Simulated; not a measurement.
Structure: a 10-atom cell of AlGaO3 built on the corundum structure (relaxed group R-3), at its r2SCAN minimum. It is trigonal, R-3 (No. 148); conventional cell a = 4.868 Å, c = 13.241 Å, 9.06 Å³ an atom. Al has 6 O at 1.87–1.96 Å; Ga has 6 O at 1.91–2.09 Å; O has 2 Al at 1.87–1.96 Å and 2 Ga at 1.91–2.09 Å.

```
CELL_PARAMETERS angstrom
2.43412 1.40534 4.41373
-2.43412 1.40534 4.41373
0.00000 -2.81068 4.41373
ATOMIC_POSITIONS crystal
Al 0.84910 0.84910 0.84910
Ga 0.64155 0.64155 0.64155
Ga 0.35845 0.35845 0.35845
Al 0.15090 0.15090 0.15090
O 0.76288 0.44264 0.05276
O 0.94724 0.23712 0.55736
O 0.05276 0.76288 0.44264
O 0.44264 0.05276 0.76288
O 0.55736 0.94724 0.23712
O 0.23712 0.55736 0.94724
```

The questions ask for values computed with an electronic-structure code on this geometry. No magnetic order and no zero-point or thermal motion; the cell was built from a prototype and may be hypothetical.

(1) Is there a gap with r2SCAN, and of what kind?

(2) Estimate the gap with PBE+SOC on 6×6×6.

(3) Estimate the gap with HSE06 on 4×4×4.

(4) Relaxed again with PBEsol, is the cell stable at the zone centre, and where do its optical modes lie?

(5) What do these levels agree on?

Results:

(1) With r2SCAN the valence top lies at k = (-0.031, -0.156, 1/8) and the conduction bottom at Γ, 4.98 eV higher; the smallest vertical gap, at Γ, is 5.13 eV.

(2) PBE+SOC gives an indirect gap of 4.22 eV, from k = (-0.031, -0.156, 1/8) to Γ; the least direct gap is 4.37 eV at Γ. The gap differs by -0.76 eV from r2SCAN's.

(3) The HSE06 gap is indirect, 6.04 eV (k = (-0.031, -0.156, 1/8) to Γ), below the direct gap of 6.18 eV at Γ. The gap differs by +1.06 eV from r2SCAN's.

(4) The zone-centre optical frequencies run from 177 to 703 cm⁻¹, none imaginary (the rest of the zone wasn't tested). With the long-range field the highest mode reaches 782 cm⁻¹.

(5) Among these functionals the gap stays indirect.

Only the levels marked +SOC include spin-orbit coupling.

Where an edge lies off the special points, it is a point of the mesh or the k point where a search put PBE's edge or least direct gap, reused for the other functionals, whose own edges may lie a little apart.

Coordinates of k points refer to the reciprocal vectors of the primitive cell of the runs.

The meshes of the hybrids are coarse, so their gaps aren't converged to the digits shown.

PBE's own run along the path (4.22 eV) came before the search for the edges and missed one, so it isn't listed.

Timing: 9 timed runs behind this needed 4.9 s to 3.5 min of wall time each (median 29 s), on 4 threads of Arm Neoverse V1. For example: PBE band structure (10 atoms), 4.9 s; r2SCAN single point (10 atoms), 8.4 s; PBEsol relaxation (10 atoms), 22 s; r2SCAN relaxation (10 atoms), 39 s; HSE06 single point (10 atoms), 94 s; PBEsol phonon run, 3.5 min. Launch command: `dft run input.yaml --threads 4 --pin off --max-ram 6451MiB --backend cpu --events-out ev --progress --plain --runs-dir out`. The times give a sense of scale, and aren't a controlled comparison. The hosts were shared, and the program was a development build.
